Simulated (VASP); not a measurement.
# Settings for RuS₂: relaxation of the atoms

RuS₂, P1 (no. 1), 12 atoms in the cell. PBE, relaxation of the atoms; PAW potentials Ru_pv, S (PBE set). VASP 6.6.1.

Wanted: energy within 1 meV/atom; two shortest distances of each atom within 0.01 Å.

POSCAR:
```
RuS2
1.0
    5.6106000000      0.0000000000      0.0000000000
    0.0000000000      5.6106000000      0.0000000000
    0.0000000000      0.0000000000      5.6106000000
Ru S
4 8
Direct
    0.0056750000      0.5090040000      0.5017580000
    0.4853160000      0.5100380000      0.0031900000
    0.4947770000      0.0060340000      0.5021800000
    0.0050400000     -0.0007910000      0.0044290000
    0.3806240000      0.1085370000      0.8800350000
    0.1204930000      0.8876590000      0.3823770000
    0.8800630000      0.3839920000      0.1094690000
    0.6096950000      0.6265280000      0.6218000000
    0.5796190000      0.8638420000      0.1072100000
    0.8845050000      0.1131860000      0.6120520000
    0.1392500000      0.5968170000      0.8813250000
    0.4149430000      0.3951540000      0.3941760000
```

The series start from Force threshold EDIFFG (eV/Å): -0.02; Electronic threshold EDIFF (eV): 1e-6; Relaxation method: conjugate gradient, POTIM 0.5; Mixing and least electronic steps: default. Each series keeps the choices made before it, and each single choice may use up half of a tolerance.

## Force threshold EDIFFG (eV/Å)

| Force threshold EDIFFG (eV/Å) | Energy less reference (meV/atom) | Two shortest distances of each atom, largest deviation (Å) |
|---|---|---|
| -0.1 | 0.1 | 0.003 |
| -0.05 | 0.0 | 0.001 |
| -0.03 | 0.0 | 0.001 |
| -0.02 | 0.0 | 0.001 |
| -0.01 | 0.0 | 0.000 |
| -0.005 | 0.0 | 0.000 |
| -0.002 (reference) | 0.0 | 0.000 |

Chosen: -0.1, the loosest value from which every tighter one stays within half of the tolerance.

## Electronic threshold EDIFF (eV)

| Electronic threshold EDIFF (eV) | Energy less reference (meV/atom) | Two shortest distances of each atom, largest deviation (Å) | SCF iterations | Time (s) |
|---|---|---|---|---|
| 0.001 | 0.0 | 0.001 | 42 | 26 |
| 0.0001 | 0.0 | 0.000 | 54 | 27 |
| 1e-5 | 0.0 | 0.000 | 68 | 30 |
| 1e-6 | 0.0 | 0.000 | 79 | 34 |
| 1e-7 (reference) | 0.0 | 0.000 | 92 | 42 |

Chosen: 0.001.

## Relaxation method

| Relaxation method | Energy less reference (meV/atom) | Two shortest distances of each atom, largest deviation (Å) | SCF iterations |
|---|---|---|---|
| conjugate gradient, POTIM 0.5 | 0.0 | 0.000 | 42 |
| conjugate gradient, POTIM 0.2 | 0.1 | 0.002 | 45 |
| conjugate gradient, POTIM 1.0 | 0.0 | 0.001 | 58 |
| quasi-Newton, POTIM 0.5 | 0.3 | 0.003 | 30 |
| quasi-Newton, POTIM 0.3, 10 steps kept | 0.0 | 0.001 | 31 |
| quasi-Newton, POTIM 0.5, at least 5 electronic steps | 0.2 | 0.003 | 34 |
| damped dynamics, POTIM 0.2, SMASS 0.4 | 0.0 | 0.002 | 77 |
| damped dynamics, POTIM 0.4, SMASS 0.8 | 0.0 | 0.002 | 53 |
| velocity quench, POTIM 0.1 | -0.1 | 0.002 | 41 |

Chosen: quasi-Newton, POTIM 0.5; it ran faster than the first row here, though the host's load varied.

## Mixing and least electronic steps

| Mixing and least electronic steps | Energy less reference (meV/atom) | Two shortest distances of each atom, largest deviation (Å) | SCF iterations |
|---|---|---|---|
| default | 0.0 | 0.000 | 30 |
| MAXMIX 40 | 0.0 | 0.000 | 29 |
| NELMIN 4 | -0.1 | 0.001 | 32 |
| NELMIN 4, MAXMIX 40 | -0.1 | 0.001 | 31 |
| ALGO Fast | -0.2 | 0.003 | 44 |

Chosen: default.

## All choices together

| Input | Energy less reference (meV/atom) | Two shortest distances of each atom, largest deviation (Å) |
|---|---|---|
| program defaults (naive) | 0.0 | 0.001 |
| chosen settings | 0.3 | 0.006 |
| reference settings throughout | 0.0 | 0.000 |

The tolerance is met.

## The input

INCAR:
```
  PREC = Normal
  ENCUT = 300
  EDIFF = 0.001
  ISMEAR = 0
  SIGMA = 0.05
  LREAL = False
  LASPH = True
  NELM = 100
  ALGO = Normal
  LWAVE = False
  LCHARG = False
  IBRION = 1
  NSW = 150
  ISIF = 2
  EDIFFG = -0.1
  POTIM = 0.5
  KPAR = 8
```

KPOINTS:
```
k-points
0
Gamma
  3 3 3
```

Commands:
```
cat potpaw_PBE.64/Ru_pv/POTCAR potpaw_PBE.64/S/POTCAR > POTCAR
mpirun -np 8 vasp_std > vasp.out
```

The naive input happens to agree within the tolerance here, in 35 s.

Limits: the start was distorted on purpose (atoms moved at random), so the space group given is the start's and not the crystal's.

The chosen input took VASP 6.6.1 23 s on 8 cores (Intel Xeon Platinum 8488C (Sapphire Rapids)), a shared host.

## An input that fails: ionic step far too long

VASP's message: internal error in: us.F  at line: 1398 internal ERROR SETYLM_AUG: -24 45 2088 24 -25 44 44 If you are not a developer, you should not encounter this problem. Please submit a bug report.

Changes against the starting input:
```
- NELM = 100
- IBRION = 2
- NSW = 150
- POTIM = 0.5
+ NELM = 60
+ IBRION = 3
+ NSW = 30
+ POTIM = 5.0
+ SMASS = 0.4
```
